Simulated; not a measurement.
MgCdC₂O₆: input and output

input.yaml

```yaml
crystal:
  lattice:
    - [2.386754, 4.103676, 0.008789]
    - [-2.439782, 4.134292, 0.020733]
    - [0.00464, -2.727387, 5.127992]
  atoms:
    - { symbol: Cd, position: [0.007722, 0.012163, 0.989607] }
    - { symbol: Mg, position: [0.489096, 0.50518, 0.486052] }
    - { symbol: C, position: [0.248326, 0.234588, 0.746633] }
    - { symbol: C, position: [0.768159, 0.760979, 0.264734] }
    - { symbol: O, position: [0.734989, 0.766737, 0.829258] }
    - { symbol: O, position: [0.316509, 0.748799, 0.836819] }
    - { symbol: O, position: [0.752842, 0.32148, 0.809692] }
    - { symbol: O, position: [0.246211, 0.231306, 0.180394] }
    - { symbol: O, position: [0.707073, 0.248427, 0.178072] }
    - { symbol: O, position: [0.22221, 0.693993, 0.153964] }
kpoints:
  mp_grid: { grid: [5, 5, 4], shift: [0.0, 0.0, 0.0] }
magnetization:
  spin_polarized: false
scf:
  occupations: { method: methfessel_paxton, width: 0.0399 }
  lower_state_search: "off"
  max_iter: 200
hamiltonian:
  pseudopotentials: { kind: paw }
  xc: pbe
basis:
  ecutwfc: 420
  fft_grid_basis: typed
output:
  forces: true
  stress: true
  eigenvalues: true
  populations: true
  elf: true
  write_potential: true
  volumetric_format: npy
  dos:
    e_range: [-12, 8]
    de: 0.05
    projected: { site_lists: { C: [C], Cd: [Cd], Mg: [Mg], O: [O] } }
checkpoint:
  read: saved_state
```

Run as

```sh
dft run input.yaml --threads 2 --pin off --max-ram 2560MiB --backend cpu --events-out ev --progress --plain --runs-dir out
```

The saved state is an earlier solution for the same cell, perhaps on another mesh. 

Output (shortened):

```
Pseudopotentials: kind: paw
Pseudopotential: Cd, paw, valence charge 20, recommended cutoff 420 eV (normal), Cd.paw
Pseudopotential: Mg, paw, valence charge 10, recommended cutoff 420 eV (normal), Mg.paw
Pseudopotential: C, paw, valence charge 4, recommended cutoff 420 eV (normal), C.paw
Pseudopotential: O, paw, valence charge 6, recommended cutoff 420 eV (normal), O.paw
Functional definition: PBE
  exchange = pbe_x(kappa = kappa, mu = beta*pi^2/3)
  correlation = pbe_c(beta = beta)
Crystal: 10 atoms, lattice volume = 102.136 Å³
Basis set: ecut = 420 eV, 1963 PW (Γ), exchange–correlation on 64×72×80 points (8 copies of the dense FFT grid, shifted against one another)
Bands: 47, of which v1, the nominal top of the filled ones, is band 37 counted from 1 (36 counted from 0)
Symmetry: 1 space group operations
Space group: P1 (ITA 1), of the structure as read, at distance tolerance 4.7e-5 Å
k-points: 51 of 100 (time reversal used)
Initial density: read from a saved state, or passed on in memory by an earlier SCF of this step, an earlier step, the calling program or the single point that the run made first
Functional: x = pbe(κ = 0.804, μ = 0.2195), c = pbe(β = 0.0667)
SCF iter   1: F=—  Δρ=2.39e-3  dr2=2.66e-3
SCF iter   2: F=—  S|Δr|=    0.00e0  Δρ=7.75e-4  dr2=3.37e-4
SCF iter   3: F=—  S|Δr|=    0.00e0  Δρ=5.74e-4  dr2=3.89e-4
SCF iter   4: F=—  S|Δr|=    0.00e0  Δρ=2.88e-4  dr2=7.96e-5
SCF iter   5: F=—  S|Δr|=    0.00e0  Δρ=1.40e-4  dr2=2.40e-5
SCF iter   6: F=—  S|Δr|=    0.00e0  Δρ=5.24e-5  dr2=3.02e-6
SCF iter   7: F=—  S|Δr|=    0.00e0  Δρ=3.07e-5  dr2=1.13e-6
SCF iter   8: F=—  S|Δr|=    0.00e0  Δρ=1.49e-5  dr2=2.55e-7
SCF iter   9: F=-14049.0586 eV  S|Δr|=    0.00e0  Δρ=7.17e-6  dr2=5.46e-8
Free energy (F): -14049.0586 eV
Harris-Foulkes:  -14049.0586 eV  (|F-HF|=4.38e-8)
Internal energy: -14049.0571 eV  (E = F + TS)
E sigma→0 (E₀):  -14049.0583 eV
Entropy (-TS):   -0.0015 eV (-0.149 meV/atom)
Fermi energy:    7.5817 eV
--- Per-component energies (eV) ---
  E_band       = -881.4756
  E_kinetic    = 1779.0712
  E_local      = -8474.9454  (includes V_loc(G=0)·N_el)
  E_nonlocal   = 479.9536
  E_hartree    = 3519.7613
  E_xc         = -737.7993
  E_vxc        = -934.3136  (∫ρ·V_xc dr)
  E_paw        = -5506.2059  (= ΣΔE_a)
  E_vpaw       = -770.7731  (= ΣTr[D̂ρ^β])
  E_aug_tail   = 0.0142  (compensation charges beyond the density's cutoff)
  E_ewald      = -5108.9067
  E_smearing   = -0.0015  (= −TS)
--- Forces (eV/Å), atoms counted from 1 ---
  atom   1  Cd    -4.4601    -8.6252    -2.0703
  atom   2  Mg     0.0580     0.1285     0.0164
  atom   3  C      0.3480    -0.2009     1.3180
  atom   4  C      0.1971     0.7423    -1.2892
  atom   5  O     -1.4199    -0.0197    -2.7057
  atom   6  O      6.0382     2.6844    -6.3882
  atom   7  O     -1.3175     2.0829    -4.1416
  atom   8  O      0.5868     7.9033     6.9171
  atom   9  O     -3.3509    -1.2236     3.9897
  atom  10  O      3.3203    -3.4719     4.3538
--- Stress (GPa, compression-positive) ---
       51.7828       2.6215      -3.6520
        2.6215      51.2681       1.9637
       -3.6520       1.9637      25.3487
  P = ⅓ Tr σ = 42.7999 GPa (427.999 kbar)
--- Löwdin populations: 10 sites ---
  site symbol       q [e]
     0     Cd     17.6517
     1     Mg      8.3930
     2      C      3.9034
     3      C      3.9071
     4      O      6.5745
     5      O      6.6114
     6      O      6.6432
     7      O      6.6942
     8      O      6.6635
     9      O      6.6064
  spilling = 0.0047 (of n_electrons = 74.0000)
```

Origin: a strained cell with displaced atoms, so it need not be a known compound. Caveats: many states at the Fermi level without spin polarisation, so a magnetic state may lie lower; the k mesh is coarse if the cell is a metal; atoms or cell far from equilibrium.

Run time, from a saved density: 33 s on 2 threads of Arm Neoverse N1 (shared host), peak memory 0.53 GiB.
